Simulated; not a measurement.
Theory: DFT PBE, scalar-relativistic, plane waves, PAW. All cells share a 420 eV cutoff and Γ-centred k meshes spaced at most about 0.3 Å⁻¹ (about 0.25 or finer for metals, 2π included). Spin is collinear in cells that carry moments; the others ran without spin or lost their moments.

Temperature and zero-point effects are left out.

Question: Order these relaxed structures of TaBr4F by energy, lowest first, with the energy over the lowest of them.
1.
(parallel moments up to 0.9 μB)
```xyz
6
Lattice="4.7984 0.0000 0.0000 0.0000 4.7984 0.0000 0.0000 0.0000 7.7838" Properties=species:S:1:pos:R:3 pbc="T T T"
Ta    0.0000    0.0000    0.0000
Br    0.0000    0.0000    5.4207
Br    2.3992    2.3992    1.3618
Br    2.3992    2.3992    6.4220
Br    0.0000    0.0000    2.3631
F     2.3992    2.3992    3.8919
```

2.
(no moments)
```xyz
6
Lattice="0.0000 5.3851 5.3851 5.3851 0.0000 5.3851 5.3851 5.3851 0.0000" Properties=species:S:1:pos:R:3 pbc="T T T"
Ta    0.0000    0.0000    0.0000
Br    1.3640    1.3640    1.3640
Br    1.3640    4.0210    4.0210
Br    4.0210    4.0210    1.3640
Br    4.0210    1.3640    4.0210
F     5.3851    5.3851    5.3851
```

Answer: 2 (0 meV/atom), 1 (806 meV/atom). Forms: cell 2 F-43m; cell 1 P4/mmm. Counting Br or F atoms around Ta (for each partner element, those within 1.25 times its shortest distance or 1.15 times the sum of covalent radii, where it is the nearest in units of that sum or under 1.3): cell 2 has Ta 4; cell 1 has Ta 2. Both come from invented guesses.

Weakly bound directions are ill-defined at this level, which has no dispersion term (F-43m), and this can change margins and order among such cells. These runs have no spin–orbit coupling, which can matter for Ta. Another magnetic order may lie lower. Cells relaxed within their symmetry can be saddle points. Some candidate types were left out of the draw beforehand, so a known form may be missing.
